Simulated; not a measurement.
Level of theory: DFT PBE, scalar-relativistic, plane waves, PAW. All cells share a 420 eV cutoff and Γ-centred k meshes spaced at most about 0.3 Å⁻¹ (about 0.25 or finer for metals, 2π included). No spin polarisation.

Each guess is relaxed in cell and atoms at zero pressure, on a coarse mesh first where it starts far from rest and then on a converged one. The steps can't lower the symmetry of the start, but it can rise. Energies are static (0 K, no zero-point motion).

Two unrelaxed guesses for ZnGe2N3:

A.

```yaml
crystal:
  lattice:
    - [3.73311, 0.00000, 0.00000]
    - [-1.86656, 3.23297, 0.00000]
    - [0.00000, 0.00000, 8.31883]
  atoms:
    - { symbol: Zn, position: [0.00000, 0.00000, 0.50000] }
    - { symbol: Ge, position: [0.66667, 0.33333, 0.75227] }
    - { symbol: Ge, position: [0.66667, 0.33333, 0.24773] }
    - { symbol: N, position: [0.00000, 0.00000, 0.00000] }
    - { symbol: N, position: [0.33333, 0.66667, 0.50000] }
    - { symbol: N, position: [0.33333, 0.66667, 0.00000] }
```

B.

```yaml
crystal:
  lattice:
    - [4.08354, 0.00000, 0.00000]
    - [-2.04177, 3.53645, 0.00000]
    - [0.00000, 0.00000, 6.52599]
  atoms:
    - { symbol: Zn, position: [0.00000, 0.00000, 0.00000] }
    - { symbol: Ge, position: [0.33333, 0.66667, 0.25328] }
    - { symbol: Ge, position: [0.66667, 0.33333, 0.74672] }
    - { symbol: N, position: [0.33333, 0.66667, 0.64700] }
    - { symbol: N, position: [0.66667, 0.33333, 0.35300] }
    - { symbol: N, position: [0.00000, 0.00000, 0.50000] }
```

Problem. Which guess leads to the lower structure, and by how much?

Solution. B ends lower, by 1.01 eV/atom. A: P-6m2 at 16.7 Å³/atom → P-6m2 at 12.8 Å³/atom; B: P-3m1 at 15.7 Å³/atom → P-3m1 at 10.3 Å³/atom. Counting N atoms around Ge and Zn (those within 1.25 times the shortest such distance or 1.15 times the sum of covalent radii, 1.27 where that leaves under three; a plus sign parts nearer from farther groups; the shortest distance is added where it exceeds 1.18 times the sum of covalent radii), the end of A has Zn 3, Ge 6+3 from 2.4 Å and the end of B has Zn 6, Ge 6. End of A. Conventional cell: a = 3.499 Å, c = 7.260 Å. Zn is surrounded by 3 N at 2.02 Å and 6 Ge at 3.02 Å; Ge has 6 N at 2.45 Å, 1 Ge at 2.77 Å, 3 Zn at 3.02 Å and 3 N at 3.02 Å; around N on its first site lie 3 N at 2.02 Å and 6 Ge at 2.45 Å; 2 more sites not described. End of B. Conventional cell: a = 3.060 Å, c = 7.642 Å. Zn has 6 N at 2.27 Å; around Ge lie 3 N at 2.07 Å and 3 N at 2.20 Å; around N on a site of symmetry 3m lie 3 Ge at 2.07 Å and 3 Zn at 2.27 Å; 1 more site not described.

Ends held by symmetry can be saddle points. Even the lowest of the cells shown lies +0.39 eV/atom against the elements. In P-3m1, P-6m2 an odd number of electrons in the primitive cell allows no gap without spin; a larger cell or a magnetic state could open one. Some candidate types were left out of the draw beforehand, so a known form may be missing.
